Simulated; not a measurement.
input.yaml:

```yaml
crystal:
  lattice:
    - [0.0, 1.9298298631, 1.9298298631]
    - [1.9298298631, 0.0, 1.9298298631]
    - [1.9298298631, 1.9298298631, 0.0]
  atoms:
    - { symbol: Rh, position: [0.0, 0.0, 0.0] }
basis:
  ecutwfc: 420
  ecutrho_ratio: 4
kpoints:
  mp_grid: { grid: [8, 8, 8] }
hamiltonian:
  xc: pbe
scf:
  occupations: { method: gaussian, width: 0.05 }
output:
  forces: true
  stress: true
  eigenvalues: true
```

What the program printed, in part:

```
Pseudopotentials: kind: paw
Pseudopotential: Rh, paw, valence charge 17, recommended cutoff 420 eV (normal), Rh.paw
Crystal: 1 atoms, lattice volume = 14.374 Å³
Basis set: ecut = 420 eV, 283 PW (Γ), exchange–correlation on 40×40×40 points (8 copies of the dense FFT grid, shifted against one another)
Bands: 13, of which v1, the nominal top of the filled ones, is band 9 counted from 1 (8 counted from 0)
Symmetry: 48 space group operations
Space group: Fm-3m (ITA 225), of the structure as read, at distance tolerance 2.4e-5 Å
k-points: 29 of 512
Initial density: superposition of atomic densities (neutral atoms: chi_scale 0, normalization atom), corrected by the library's trained network
Initial wavefunctions: pseudopotential atomic-orbital guess
Functional: x = pbe(κ = 0.804, μ = 0.21951), c = pbe(β = 0.06672)
```

SCF trace (energy estimate counted from the last row):
| iteration | ΔE (eV) | density residual (eV) |
| --- | --- | --- |
| 1 | -3.3e-04 | 2.39e-3 |
| 2 | -5.7e-05 | 4.11e-4 |
| 3 | -2.0e-06 | 7.86e-5 |
| 4 | 1.0e-06 | 4.04e-7 |
| 5 | 0.000 | 2.01e-8 |
| 6 | 0.000 | 2.15e-9 |

```
SCF 1 converged in 6 iterations: F = -6402.854979 eV  dr2 = 2.15e-9
SCF converged after 6 iterations
Free energy (F): -6402.854979 eV
E sigma→0 (E₀):  -6402.854073 eV
Entropy (-TS):   -0.001811 eV (-1.811 meV/atom)
Fermi energy:    21.169695 eV
--- Forces (eV/Å), atoms counted from 1 ---
  atom   1  Rh     0.00000000     0.00000000     0.00000000
--- Stress (GPa, compression-positive) ---
       -4.949658       0.000000       0.000000
        0.000000      -4.949658       0.000000
        0.000000       0.000000      -4.949658
  P = ⅓ Tr σ = -4.9497 GPa (-49.497 kbar)
```

In short (PBE): pressure -4.9 GPa, gap on the mesh zero (metallic).

The k-mesh is coarse, so small energy differences aren't converged.

Run times: of two timed runs behind this, the shorter took 0.29 s of wall time and the longer 7.5 s, on 2 threads (processor not recorded). Among them: PBE single point, 0.29 s. The program was a development build.
